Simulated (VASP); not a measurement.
Runs of VASP 6.6.1 on LiO. Symmetry: P6_3/mmc, No. 194, hexagonal system. The conventional cell has a = 2.590 Å, b = 2.590 Å, c = 5.533 Å, α = 90.00°, β = 90.00°, γ = 120.00°. Li (site symmetry -3m) has 6 O at 2.04 Å as nearest neighbours. Around O (site symmetry -6m2) lie 6 Li at 2.04 Å. The cell was built by a generator and needn't be a form met in nature.

```csv
task,cell,k mesh,cutoff (eV),mesh quality,gap on the mesh (eV),pressure (GPa),relaxed volume (Å³/atom)
single point,"P6_3/mmc, 8.03 Å³/atom",21 × 21 × 8,520,not flagged,none,-,-
relaxation of cell and atoms,relaxed,21 × 21 × 8,600,not flagged,none,0.0,(a)
single point,"P6_3/mmc, 8.05 Å³/atom",9 × 9 × 4,520,not flagged,none,-,-
relaxation of cell and atoms,relaxed,9 × 9 × 4,600,not flagged,none,-0.4,8.01
single point,"P6_3/mmc, 9.26 Å³/atom",6 × 6 × 4,520,coarse,none,-,-
```

Alike in all rows: level PBE; potentials or basis VASP PAW PBE potentials, release 64 (Li_sv, O); no spin polarisation; smearing gaussian 0.1 eV.

**Question.** Fill in the values left out.

**Answer.** (a) 7.98.

Caveats: some runs use coarse meshes; the cutoff is under 1.25 times the usual one of these potentials, so pressure, stress and relaxed cells hold a basis-set (Pulay) error.

A gap of «none» marks a metal or a gap under the smearing width.

Wall-clock times with 4 atoms in the input: PBE single point (3 runs), 7.2 s to 1.7 min each; PBE cell relaxation (2 runs), 21 s to 5.8 min each. They ran on one MPI rank of Intel Xeon Platinum 8488C (Sapphire Rapids). Launch command: `mpirun -np 1 vasp_std > vasp.out`. Each time covers all that its run computed. The hosts were shared with other jobs.
